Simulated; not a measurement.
Computed with DFT PBE, scalar-relativistic, plane waves, PAW. All cells share a 420 eV cutoff and Γ-centred k meshes spaced about 0.3 Å⁻¹ or finer (0.25 for metals, 2π included). No spin polarisation.

All energies are static (0 K, no zero-point motion).

Two relaxed structures of BeZn2Se3:

A.

```cif
data_structure
_symmetry_space_group_name_H-M 'Imm2'
_symmetry_Int_Tables_number 44
_cell_length_a 3.9091
_cell_length_b 11.7354
_cell_length_c 5.5733
_cell_angle_alpha 90.000
_cell_angle_beta 90.000
_cell_angle_gamma 90.000
_cell_volume 255.67
loop_
_atom_site_label
_atom_site_type_symbol
_atom_site_symmetry_multiplicity
_atom_site_Wyckoff_symbol
_atom_site_fract_x
_atom_site_fract_y
_atom_site_fract_z
_atom_site_occupancy
Be1 Be 2 a 0.00000 0.00000 0.00226 1
Zn1 Zn 4 d 0.00000 0.33700 0.00050 1
Se1 Se 2 b 0.50000 0.00000 0.78252 1
Se2 Se 4 d 0.50000 0.34344 0.73211 1
```

B.

```cif
data_structure
_symmetry_space_group_name_H-M 'Cmc2_1'
_symmetry_Int_Tables_number 36
_cell_length_a 11.7302
_cell_length_b 6.7777
_cell_length_c 6.4195
_cell_angle_alpha 90.000
_cell_angle_beta 90.000
_cell_angle_gamma 90.000
_cell_volume 510.37
loop_
_atom_site_label
_atom_site_type_symbol
_atom_site_symmetry_multiplicity
_atom_site_Wyckoff_symbol
_atom_site_fract_x
_atom_site_fract_y
_atom_site_fract_z
_atom_site_occupancy
Be1 Be 4 a 0.50000 0.34108 0.49973 1
Zn1 Zn 8 b 0.66269 0.83009 0.49652 1
Se1 Se 8 b 0.34467 0.17898 0.61122 1
Se2 Se 4 a 0.50000 0.64346 0.64479 1
```

Question: Which would you expect to be lower, and how large is the difference?

Answer: B is lower, by 4 meV/atom. A has Be and Zn ordered on zinc blende sites, space group Imm2 (No. 44), 21.3 Å³/atom and a gap of 1.86 eV on its mesh; B has Be and Zn ordered on wurtzite sites, space group Cmc2_1 (No. 36), 21.3 Å³/atom and a gap of 1.99 eV. Counting Se atoms around Be and Zn (those within 1.25 times the shortest such distance or 1.15 times the sum of covalent radii), A and B both have Be 4, Zn 4. Both come from trial cells of a structure search.

Kohn–Sham gaps at this level usually fall short of measured ones. With atoms moved at random, A and B came back.

Wall times, where recorded: PBE cell relaxation (2 runs, 6 to 12 atoms), 68 s to 2.7 min each on one thread; PBE phonon run, 21 min on 3 threads. They ran on AMD EPYC 9R45 (Zen 5). Launch command of the longest: `dft run input.yaml --threads 3 --pin off --max-ram 7680MiB --backend cpu --events-out ev --progress --plain --runs-dir out`. Each time covers all that its run computed. The hosts were shared with other jobs. The program was a development build.
